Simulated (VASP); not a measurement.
SiH8N2F6:

```
CELL_PARAMETERS angstrom
0.00000 4.19750 4.19750
4.19750 0.00000 4.19750
4.19750 4.19750 0.00000
ATOMIC_POSITIONS crystal
Si 0.00000 0.00000 0.00000
F 0.79750 0.20250 0.20250
F 0.20250 0.79750 0.79750
F 0.20250 0.79750 0.20250
F 0.79750 0.20250 0.79750
F 0.20250 0.20250 0.79750
F 0.79750 0.79750 0.20250
N 0.25000 0.25000 0.25000
N 0.75000 0.75000 0.75000
H 0.32084 0.32084 0.32084
H 0.67916 0.67916 0.67916
H 0.03749 0.32084 0.32084
H 0.96251 0.67916 0.67916
H 0.32084 0.03749 0.32084
H 0.67916 0.96251 0.67916
H 0.32084 0.32084 0.03749
H 0.67916 0.67916 0.96251
```

The cell comes from a database or a generator and needn't be the stable form of this composition.

* Program: VASP 6.6.1
* Task: relaxation of cell and atoms
* Functional: PBE
* Potentials or basis: VASP PAW PBE potentials, release 64 (Si, F, N, H)
* Cutoff: 600 eV
* k mesh: 4 × 4 × 4
* Occupations: gaussian, width 0.05 eV
* Spin: no spin polarisation

At the start: pressure 1.6 GPa; volume 8.70 Å³/atom.

Q: How do energy, volume and symmetry change on relaxing?

A: Over 11 steps the energy falls by 3.7 meV/atom and the volume is 8.50 Å³/atom (-2.4 %); space group Fm-3m (No. 225, to 0.05 Å).

The path:
```tsv
step	energy change (eV)	largest force (eV/Å)	pressure (GPa)	volume (Å³)
1	0.0000	0.7234	1.64	147.91
2	-0.0342	0.3602	-2.09	149.82
3	-0.0534	0.0737	-0.77	149.09
4	-0.0547	0.1418	-0.02	148.32
5	-0.0554	0.0636	-0.29	148.60
6	-0.0573	0.0545	-0.25	148.05
7	-0.0617	0.0276	-0.12	146.41
8	-0.0629	0.0242	0.19	143.17
9	-0.0636	0.0221	0.06	144.41
10	-0.0635	0.0450	-0.18	144.45
11	-0.0637	0.0034	-0.02	144.43
```

Final structure:
```xyz
17
Lattice="0.0000 4.1643 4.1643 4.1643 0.0000 4.1643 4.1643 4.1643 0.0000" Properties=species:S:1:pos:R:3 pbc="T T T"
Si    0.0000    0.0000    0.0000
F     1.7258    4.1643    4.1643
F     6.6027    4.1643    4.1643
F     4.1643    1.7258    4.1643
F     4.1643    6.6027    4.1643
F     4.1643    4.1643    1.7258
F     4.1643    4.1643    6.6027
N     2.0821    2.0821    2.0821
N     6.2464    6.2464    6.2464
H     2.6751    2.6751    2.6751
H     5.6535    5.6535    5.6535
H     2.6751    1.4892    1.4892
H     5.6535    6.8393    6.8393
H     1.4892    2.6751    1.4892
H     6.8393    5.6535    6.8393
H     1.4892    1.4892    2.6751
H     6.8393    6.8393    5.6535
```

The PBE cell relaxation behind this (17 atoms in its input) took 5.7 min on one MPI rank of Intel Xeon Platinum 8488C (Sapphire Rapids). The command was `mpirun -np 1 vasp_std > vasp.out`. The host was shared, so the time is rough.
